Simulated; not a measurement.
## Calculated with an electronic-structure code: TaCoN$_{2}$, relaxation

Input:

```yaml
crystal:
  lattice:
    - [1.556094, 2.695239, 0.0]
    - [-1.556095, 0.898416, 5.768536]
    - [3.112189, -1.796823, 5.768536]
  atoms:
    - { symbol: Ta, position: [0.0, 0.0, 0.5] }
    - { symbol: Ta, position: [0.5, 0.5, 0.0] }
    - { symbol: Co, position: [0.0, 0.0, 0.0], spin: 3.0 }
    - { symbol: Co, position: [0.5, 0.5, 0.5], spin: 3.0 }
    - { symbol: "N", position: [0.0, 0.238, 0.119] }
    - { symbol: "N", position: [0.5, 0.738, 0.619] }
    - { symbol: "N", position: [0.0, 0.762, 0.881] }
    - { symbol: "N", position: [0.5, 0.262, 0.381] }
kpoints:
  mp_grid: { grid: [6, 4, 4], shift: [0, 0, 0] }
magnetization:
  spin_polarized: true
scf:
  occupations: { method: fermi_dirac }
  lower_state_search: "off"
hamiltonian:
  pseudopotentials: { kind: paw }
  xc: r2scan
basis:
  ecutwfc: 500
  fft_grid_basis: typed
relax:
  max_steps: 80
  cell: { p_target: 0.0 }
output:
  forces: true
  stress: true
  eigenvalues: true
  bader: true
  populations: true
  elf: true
  write_potential: true
  volumetric_format: npy
  dos:
    e_range: [-12, 8]
    de: 0.05
    projected: { site_lists: { Co: [Co], "N": ["N"], Ta: [Ta] } }
  write_density: true
checkpoint:
  read: saved_state
```

The command:

```bash
dft run input.yaml --threads 2 --pin off --max-ram 4096MiB --backend cpu --events-out ev --progress --plain --runs-dir out
```

Origin of the cell: a known structure type with other elements, at an estimated volume, so it need not be a known compound.

The smearing width isn't typed, so it takes its default of 0.1 eV.

The saved state is a converged single point of the same cell, with its larger moments on Co3 up, Co4 up.

Steps («new basis» is an SCF on plane waves selected anew at the same cell):

| step | ΔF (meV/atom) | max force component (eV/Å) | P (GPa) | volume (Å³) | SCF iterations | step was |
| --- | --- | --- | --- | --- | --- | --- |
| 1 | 0.0 | 7.095 | 26.87 | 96.77 | 16 | accepted |
| 2 | -396.0 | 1.004 | -4.61 | 101.91 | 14 | accepted |
| 3 | -422.4 | 0.096 | 0.91 | 98.54 | 12 | accepted |
| 4 | -422.6 | 0.052 | -0.22 | 99.22 | 10 | accepted |
| 5 | -422.7 | 0.035 | -0.04 | 99.05 | 7 | accepted |
| 6 | -422.7 | 0.014 | 0.03 | 99.02 | 7 | accepted |
| 7 | -422.7 | 0.003 | -0.01 | 99.04 | 8 | accepted |
| 8 | -422.9 | 0.002 | -0.01 | 99.04 | 13 | new basis |

Step 1, with forces in eV/Å:

```xyz
8
Lattice="1.556 2.695 0.000 -1.556 0.898 5.769 3.112 -1.797 5.769" Properties=species:S:1:pos:R:3:forces:R:3 pbc="T T T" step=1
Ta    1.556   -0.898    2.884    0.000    0.000    0.000
Ta    0.000    1.797    2.884    0.000    0.000    0.000
Co    0.000    0.000    0.000    0.000    0.000    0.000
Co    1.556    0.898    5.769    0.000    0.000    0.000
N     0.000    0.000    2.059    0.006   -0.003   -7.095
N     1.556    0.898    7.828    0.006   -0.003   -7.095
N     1.556   -0.898    9.478   -0.006    0.003    7.095
N     1.556    0.898    3.709   -0.006    0.003    7.095
```

Step 2, with forces in eV/Å:

```xyz
8
Lattice="1.563 2.708 0.000 -1.563 0.902 6.017 3.127 -1.806 6.018" Properties=species:S:1:pos:R:3:forces:R:3 pbc="T T T" step=2
Ta    1.564   -0.903    3.009    0.000    0.000    0.000
Ta    0.000    1.805    3.009    0.000    0.000    0.000
Co    0.000    0.000    0.000    0.000    0.000    0.000
Co    1.564    0.902    6.018    0.000    0.000    0.000
N     0.000    0.000    1.945    0.014   -0.008   -1.004
N     1.564    0.902    7.962    0.014   -0.008   -1.004
N     1.564   -0.903   10.091   -0.014    0.008    1.004
N     1.563    0.903    4.073   -0.014    0.008    1.004
```

Step 3, with forces in eV/Å:

```xyz
8
Lattice="1.560 2.702 0.000 -1.563 0.902 5.838 3.123 -1.803 5.837" Properties=species:S:1:pos:R:3:forces:R:3 pbc="T T T" step=3
Ta    1.562   -0.902    2.918    0.000    0.000    0.000
Ta   -0.001    1.802    2.919    0.000    0.000    0.000
Co    0.000    0.000    0.000    0.000    0.000    0.000
Co    1.560    0.900    5.837    0.000    0.000    0.000
N     0.001   -0.001    1.847    0.002   -0.001    0.096
N     1.561    0.900    7.684    0.002   -0.001    0.096
N     1.559   -0.900    9.827   -0.002    0.001   -0.096
N     1.559    0.901    3.990   -0.002    0.001   -0.096
```

Step 4, with forces in eV/Å:

```xyz
8
Lattice="1.568 2.715 0.000 -1.564 0.903 5.833 3.133 -1.809 5.835" Properties=species:S:1:pos:R:3:forces:R:3 pbc="T T T" step=4
Ta    1.567   -0.905    2.917    0.000    0.000    0.000
Ta    0.002    1.809    2.917    0.000    0.000    0.000
Co    0.000    0.000    0.000    0.000    0.000    0.000
Co    1.568    0.905    5.834    0.000    0.000    0.000
N     0.001   -0.001    1.854    0.011   -0.006   -0.052
N     1.569    0.904    7.688    0.011   -0.006   -0.052
N     1.568   -0.905    9.814   -0.011    0.006    0.052
N     1.567    0.905    3.980   -0.011    0.006    0.052
```

Step 5, with forces in eV/Å:

```xyz
8
Lattice="1.565 2.710 0.000 -1.565 0.903 5.840 3.129 -1.807 5.840" Properties=species:S:1:pos:R:3:forces:R:3 pbc="T T T" step=5
Ta    1.565   -0.903    2.920    0.000    0.000    0.000
Ta    0.000    1.807    2.920    0.000    0.000    0.000
Co    0.000    0.000    0.000    0.000    0.000    0.000
Co    1.565    0.903    5.840    0.000    0.000    0.000
N     0.004   -0.002    1.853   -0.035    0.020    0.008
N     1.569    0.901    7.693   -0.035    0.020    0.008
N     1.561   -0.901    9.828    0.035   -0.020   -0.008
N     1.561    0.905    3.988    0.035   -0.020   -0.008
```

Step 8, with forces in eV/Å:

```xyz
8
Lattice="1.564 2.710 0.000 -1.562 0.902 5.840 3.132 -1.808 5.842" Properties=species:S:1:pos:R:3:forces:R:3 pbc="T T T" step=8
Ta    1.566   -0.904    2.921    0.000    0.000    0.000
Ta    0.001    1.806    2.920    0.000    0.000    0.000
Co    0.000    0.000    0.000    0.000    0.000    0.000
Co    1.567    0.902    5.841    0.000    0.000    0.000
N     0.003   -0.002    1.853   -0.002    0.001    0.002
N     1.570    0.900    7.694   -0.002    0.001    0.002
N     1.566   -0.904    9.829    0.002   -0.001   -0.002
N     1.564    0.904    3.988    0.002   -0.001   -0.002
```

```
Free energy lowered by                                  : 422.9 meV/atom
Volume change                                           : 2.34 %
Final pressure                                          : -0.01 GPa
Relaxation steps listed                                 : 8
Site moments at the end (small spheres, which read low) : Co3 +1.9, Co4 +1.9 μB
Total moment                                            : 4.10 μB
```

Caveats: no spin-orbit coupling, though heavy elements are present; the given cell is far from equilibrium, with atoms too close or a volume far off; the k mesh is coarse if the cell is a metal; the magnetic state was chosen at the start cell and may not be the lowest after relaxing; the relaxation held the start's symmetry, so the end may be a saddle point.

It ran for 5 min on 2 threads of Intel(R) Xeon(R) Platinum 8488C (Sapphire Rapids), on a shared host, peak memory 0.95 GiB, from a saved density.
